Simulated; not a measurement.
# TmN: constrained-RPA interactions, PBE, without spin or U (computed with an electronic-structure code, plane waves, PAW)

```yaml
crystal:
  lattice:
    - [0.00000, 2.40450, 2.40450]
    - [2.40450, 0.00000, 2.40450]
    - [2.40450, 2.40450, 0.00000]
  atoms:
    - { symbol: Tm, position: [0.50000, 0.50000, 0.50000] }
    - { symbol: N, position: [0.00000, 0.00000, 0.00000] }
```

Command:

```bash
dft run input.yaml --threads 4 --pin off --max-ram 6144MiB --backend cpu --events-out ev --progress --plain --runs-dir out
```

input.yaml:

```yaml
crystal:
  lattice:
    - [0.0, 2.4044996604, 2.4044996604]
    - [2.4044996604, 0.0, 2.4044996604]
    - [2.4044996604, 2.4044996604, 0.0]
  atoms:
    - { symbol: Tm, position: [0.5, 0.5, 0.5] }
    - { symbol: "N", position: [0.0, 0.0, 0.0] }
basis:
  ecutwfc: 420
  ecutrho_ratio: 4
kpoints:
  mp_grid: { grid: [6, 6, 6] }
hamiltonian:
  xc: pbe
scf:
  occupations: { method: gaussian, width: 0.05 }
  n_extra_bands: 19
output:
  eigenvalues: true
  crpa:
    accuracy: low
    n_empty_bands: 92
    ecut_chi: 150.0
    kmesh: [6, 6, 6]
    target_bands: [v6, c1]
    projections: [{ species: Tm, l: f }]
```

Output (shortened):

```
Tm: projections on atomic orbitals take those of the free atom [Kr 4d10] 4f13 5s2 5p6 5d0 6s2, of charge +0.00 (hamiltonian.pseudopotentials.projection_atoms); the dataset's partial waves leave at most 2.0e-4 of an orbital's norm unspanned inside its sphere
scf.n_extra_bands = 19 over 14 filled bands (N_el = 28.0): the run solves 33 bands
Engine: dft, aarch64-unknown-linux-gnu
Crystal: 2 atoms, lattice volume = 27.804 Å³
Basis set: ecut = 420 eV, 537 PW (Γ)
Bands: 33, of which v1, the nominal top of the filled ones, is band 14 counted from 1 (13 counted from 0)
Symmetry: 48 space group operations
Space group: Fm-3m (ITA 225), of the structure as read, at distance tolerance 3.0e-5 Å
k-points: 16 of 216
Initial wavefunctions: pseudopotential atomic-orbital guess
[…]
cRPA screening: q 142/216 (q-point 17)
cRPA screening: q 154/216 (q-point 22)
cRPA screening: q 157/216 (q-point 52)
cRPA screening: q 181/216 (q-point 53)
cRPA screening: q 205/216 (q-point 59)
SCF converged after 8 iterations
Free energy (F): -13297.745748 eV
Harris-Foulkes:  -13297.745748 eV  (|F-HF|=2.34e-9)
Internal energy: -13297.730086 eV  (E = F + TS)
E sigma→0 (E₀):  -13297.737917 eV
Entropy (-TS):   -0.015662 eV (-7.831 meV/atom)
Fermi energy:    14.998822 eV
--- cRPA (band scheme, projected local orbitals): target bands 9..15 (1-based), 7 Wannier function(s), 6×6×6 mesh, 106 bands' worth read of 111 solved, ecut_chi 150.0 eV, v(q+G=0) probe_charge, pair densities all_electron ---
  bands read: the sum over 106 bands ends inside a degenerate multiplet in 13 slots, whose members it reads at an even weight; the widest, k=0: bands 106 to 108 (counted from 1) at 1/3 each
  χ-basis size per q: N_G = 112..125
  window electrons = 12.0000, filled by tetrahedron_uncorrected; constrained ε̄⁻¹(q = 0, 0) head = 0.116422; min gauge Gram eig = 0.3619
  Kanamori averages over each shell's own Wannier functions (sites counted from 0, functions from 1):
    Site 0, 4F, 7 of 7 f orbitals (Wannier functions 1, 2, 3, 4, 5, 6, 7; wannier90's mr 1, 2, 3, 4, 5, 6, 7):
      screened: U = 5.9119 eV, U' = 4.4502 eV, J = 0.6965 eV
      screened f-shell averages: U_bar = F0 = 4.6590 eV, J_bar = 0.9053 eV
      screened, to within: U = 1.5e-1 eV, U' = 1.5e-1 eV, J = 1.1e-2 eV
      screened f-shell averages, to within: U_bar = 1.3e-1 eV, J_bar = 1.5e-2 eV
      bare: V = 32.0706 eV, V' = 30.2080 eV, J = 0.8670 eV
      bare f-shell averages: V_bar = F0 = 30.4741 eV, J_bar = 1.1331 eV
```

In short: Tm f shell on atom 1, f model (bands v6 to c1 left out of the screening): static Kanamori U = 5.91 eV, U′ = 4.45 eV, J = 0.70 eV, bare V = 32.1 eV, Slater means F0 = 4.66 eV and J = 0.91 eV.

Time: 2.3 min on 4 threads of Arm Neoverse V1, on a shared host, peak memory 0.8 GiB.

Caveats: coarse k-point mesh; it rests on a state without spin or U, which isn't the ground state of the open shell; projected orbitals fit the window loosely; spin–orbit coupling is left out; the cell was built on a prototype listed for this compound, which may not be its ambient form.
